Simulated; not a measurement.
Polymorphs of Sn3PbSe4

These are results of DFT PBE, scalar-relativistic, plane waves, PAW, not measurements. All cells share a 420 eV cutoff and Γ-centred k meshes spaced at most about 0.3 Å⁻¹ (about 0.25 or finer for metals, 2π included). No spin polarisation.

Energies over the elements count from the elements' standard structures at the same level, with no fitted energy shifts. The references include grey tin.

All energies are static (0 K, no zero-point motion). Larger cells and other orderings weren't all tried, so the list isn't exhaustive. The k mesh leaves some 4 meV/atom of noise in the energy of each metallic cell. These runs have no spin–orbit coupling, which can matter for Pb. Kohn–Sham gaps at this level usually fall short of measured ones. The missing spin–orbit coupling can work the other way here. The zero gap of Pm-3m may come from the functional, which often closes small gaps. The reference form of Se is held partly by dispersion forces, which this level lacks.

Invented guesses were relaxed alike, and ends that match in structure were merged. ΔE counts from the first row. Coordination counts Se atoms around Pb and Sn (those within 1.25 times the shortest such distance or 1.15 times the sum of covalent radii). The ends were matched against large subsets of the Crystallography Open Database and the Materials Project, so a missing match doesn't prove that a structure is unreported.

| # | reached from | type and space group | atoms | Å³/atom | coordination | ΔE (meV/atom) | gap on mesh (eV) | in databases |
| --- | --- | --- | --- | --- | --- | --- | --- | --- |
| 1 | Sn and Pb ordered on rock salt sites | Pmmm (No. 47) | 8 | 28.4 | Sn 6, Pb 6 | 0 | 0.10 | no match |
| 2 | Sn and Pb ordered on rock salt sites | Cmmm (No. 65) | 8 | 28.4 | Sn 6, Pb 6 | 0 | 0.09 | no match |
| 3 | Sn and Pb ordered on rock salt sites | P4/mmm (No. 123) | 8 | 28.4 | Sn 6, Pb 6 | 1 | 0.13 | no match |
| 4 | Sn and Pb ordered on rock salt sites | Pm-3m (No. 221) | 8 | 28.4 | Sn 6, Pb 6 | 1 | 0.00 | no match |

The first two are tied within the noise. The first: Space group Pmmm (No. 47), orthorhombic, a = 4.313 Å, b = 6.102 Å, c = 8.630 Å. Sn on a site of symmetry mm2 is surrounded by 6 Se at 3.04–3.06 Å; Sn on a site of symmetry mmm is surrounded by 6 Se at 3.01–3.05 Å; around Pb lie 6 Se at 3.05–3.09 Å; Se on a site of symmetry mm2 has 4 Sn at 3.01–3.05 Å and 2 Pb at 3.09 Å; Se on a site of symmetry mmm has 2 Pb at 3.05 Å and 4 Sn at 3.06 Å; 1 more site not described. Its energy over the elements is −0.463 eV/atom. It lies below the elements, which doesn't yet make it stable against other compounds or structures. An observed structure of this formula, if there is one, may be missing.

```
CELL_PARAMETERS angstrom
4.31291 0.00000 0.00000
0.00000 6.10193 0.00000
0.00000 0.00000 8.62971
ATOMIC_POSITIONS crystal
Sn 0.00000 0.00000 0.74890
Sn 0.00000 0.00000 0.25110
Sn 0.50000 0.50000 0.50000
Pb 0.50000 0.50000 0.00000
Se 0.00000 0.50000 0.74380
Se 0.50000 0.00000 0.00000
Se 0.00000 0.50000 0.25620
Se 0.50000 0.00000 0.50000
```

The second: Space group Cmmm (No. 65), orthorhombic, a = 8.630 Å, b = 12.206 Å, c = 4.315 Å. Around Sn on a site of symmetry 2/m lie 6 Se at 3.05 Å; around Sn on a site of symmetry mmm lie 6 Se at 3.02 Å; Pb is surrounded by 6 Se at 3.08 Å; around Se on a site of symmetry 2mm lie 4 Sn at 3.02–3.05 Å and 2 Pb at 3.08 Å; 1 more site not described. Counting Se atoms around Pb and Sn, the first and the second both have Sn 6, Pb 6. Cells relaxed within their symmetry can be saddle points.

```cif
data_structure
_symmetry_space_group_name_H-M 'Cmmm'
_symmetry_Int_Tables_number 65
_cell_length_a 8.6300
_cell_length_b 12.2055
_cell_length_c 4.3154
_cell_angle_alpha 90.000
_cell_angle_beta 90.000
_cell_angle_gamma 90.000
_cell_volume 454.55
loop_
_atom_site_label
_atom_site_type_symbol
_atom_site_symmetry_multiplicity
_atom_site_Wyckoff_symbol
_atom_site_fract_x
_atom_site_fract_y
_atom_site_fract_z
_atom_site_occupancy
Sn1 Sn 4 e 0.25000 0.25000 0.00000 1
Sn2 Sn 2 d 0.00000 0.00000 0.50000 1
Pb1 Pb 2 c 0.50000 0.00000 0.50000 1
Se1 Se 4 g 0.75532 0.00000 0.00000 1
Se2 Se 4 j 0.50000 0.74737 0.50000 1
```
